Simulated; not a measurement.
**5 guesses for GaIr2 and where they end**

These are results of DFT PBE, scalar-relativistic, plane waves, PAW, not measurements. Settings: cutoff 420 eV, Γ-centred meshes spaced at most about 0.3 Å⁻¹, and about 0.25 Å⁻¹ or finer for metals (2π included), Gaussian smearing. No spin polarisation in the final relaxations.

Each guess was relaxed in cell and atoms at zero pressure, within the symmetry of its start. All energies are static (0 K, no zero-point motion). Coordination counts all near atoms (those within 1.25 times the shortest distance at each site; a plus sign parts nearer from farther groups).

```tsv
guess	made from	start group	V start (Å³/atom)	end group	V end (Å³/atom)	coordination at the end	gap on mesh (eV)	E over the lowest end (meV/atom)
1	Hg2Rh type	P4/mmm	14.9	P4/mmm	16.4	Ga 8+2, Ir 4+6	0	222
2	FeSi2 type	P4/mmm	13.9	P4/mmm	15.7	Ga 12, Ir 9	0	61
3	random cell	Fm-3m	15.2	Fm-3m (fluorite)	16.3	Ga 8, Ir 4+6	0	58
4	ZrB2 type	P6/mmm	14.9	P6/mmm	15.3	Ga 14, Ir 3+8	0	0
5	LaRh2 type	Fd-3m	15.1	?	?	?	?	?
```

Guess 5 as it starts:

```cif
data_structure
_symmetry_space_group_name_H-M 'Fd-3m:1'
_symmetry_Int_Tables_number 227
_cell_length_a 7.1240
_cell_length_b 7.1240
_cell_length_c 7.1240
_cell_angle_alpha 90.000
_cell_angle_beta 90.000
_cell_angle_gamma 90.000
_cell_volume 361.55
loop_
_atom_site_label
_atom_site_type_symbol
_atom_site_symmetry_multiplicity
_atom_site_Wyckoff_symbol
_atom_site_fract_x
_atom_site_fract_y
_atom_site_fract_z
_atom_site_occupancy
Ga1 Ga 8 b 0.00000 0.00000 0.50000 1
Ir1 Ir 16 c 0.12500 0.12500 0.12500 1
```

Task: Fill in the missing row: what does this guess relax into, and where does it rank?

Result: It ends in the cubic Laves (C15) type, space group Fd-3m (No. 227), with a = 7.365 Å, 16.6 Å³/atom and no gap. It lies 242 meV/atom over the lowest end, above guess 1 and so the highest of the set. Counting all near atoms, this end has Ga 16, Ir 6+6 and the lowest (guess 4) has Ga 14, Ir 3+8.

```
Ga Ir
1.0
     0.00000    3.68230    3.68230
     3.68230    0.00000    3.68230
     3.68230    3.68230    0.00000
Ga Ir
2 4
Direct
  0.00000 0.00000 0.00000
  0.25000 0.25000 0.25000
  0.62500 0.62500 0.62500
  0.12500 0.62500 0.62500
  0.62500 0.62500 0.12500
  0.62500 0.12500 0.62500
```

The zero of energy is the elements' standard structures at the same level; no fitted shifts are applied.

Task: Is the lowest end bound against the elements?

Result: No: its formation energy is +0.15 eV/atom. It can't be a ground state, since the elements alone are lower.

The k mesh leaves some 4 meV/atom of noise in the energy of each metallic cell. Spin–orbit coupling, which can matter for Ir, is left out. Cells relaxed within their symmetry can be saddle points. A lower structure may well exist outside this small set. Some structure types and database cells were kept out of the candidates from the start, so a known form may be missing.

Time and hardware: 5 of the runs behind this (PBE cell relaxation; inputs of 3 to 6 atoms) took 22 to 78 s of wall time each (median 56 s), on one thread of Arm Neoverse V2. Launch command: `dft run input.yaml --threads 1 --pin off --max-ram 2560MiB --backend cpu --events-out ev --progress --plain --runs-dir out`. The hosts were shared, and the program was a development build.
